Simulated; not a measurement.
# Structures of AgP₃: which is lowest?

Plane-wave DFT with scalar-relativistic PAW potentials, cutoff 420 eV, Γ-centred meshes chosen by cell and gap, Gaussian smearing with energies taken to zero width. Every cell was relaxed (cell and atoms) in a run of its own, within the symmetry of its start. Functional: PBE.

Relaxed structures (starts from databases or built by putting these elements on another compound's sites):
A. Pm-3m, 4 atoms in the computed cell, a = 4.028 Å; sites (symmetry × multiplicity) Ag m-3m × 1, P 4/mm.m × 3; start: built
B. P6/mmm, 4 atoms in the computed cell, a = 4.612 Å, c = 4.841 Å; sites (symmetry × multiplicity) Ag 6/mmm × 1, P -6m2 × 2 + 6/mmm × 1; start: built
C. I4/mmm, 4 atoms in the computed cell, a = 3.581 Å, c = 10.607 Å; sites (symmetry × multiplicity) Ag 4/mmm × 2, P -4m2 × 4 + 4/mmm × 2; start: built

Q: Rank them by energy. Could pressure change the order?

A:
| structure | group | E − E(lowest) (meV/atom) | V (Å³/atom) | gap on mesh (eV) |
| --- | --- | --- | --- | --- |
| C | I4/mmm | 0.0 | 17.00 | 0.00 |
| A | Pm-3m | 73 | 16.34 | 0.00 |
| B | P6/mmm | 539 | 22.29 | 0.00 |

C is lowest, 73 meV/atom under A. A is denser by 0.67 Å³/atom, so pressure favours it: ΔE/ΔV, with ΔE in eV and 1 eV/Å³ = 160.2 GPa, gives about 17 GPa for equal enthalpy if both cells were rigid; at such pressures compression changes ΔV much, so this is a scale only. Other structures may lie lower than all of these, and vibrations aren't counted.

Cost: 3 timed runs behind this (PBE cell relaxation; inputs of 4 atoms) took 31 s to 2.6 min of wall time each, on one thread of Arm Neoverse V1. Launch command: `dft run input.yaml --threads 1 --pin off --max-ram 2560MiB --backend cpu --events-out ev --progress --plain --runs-dir out`. The hosts were shared, and the program was a development build.
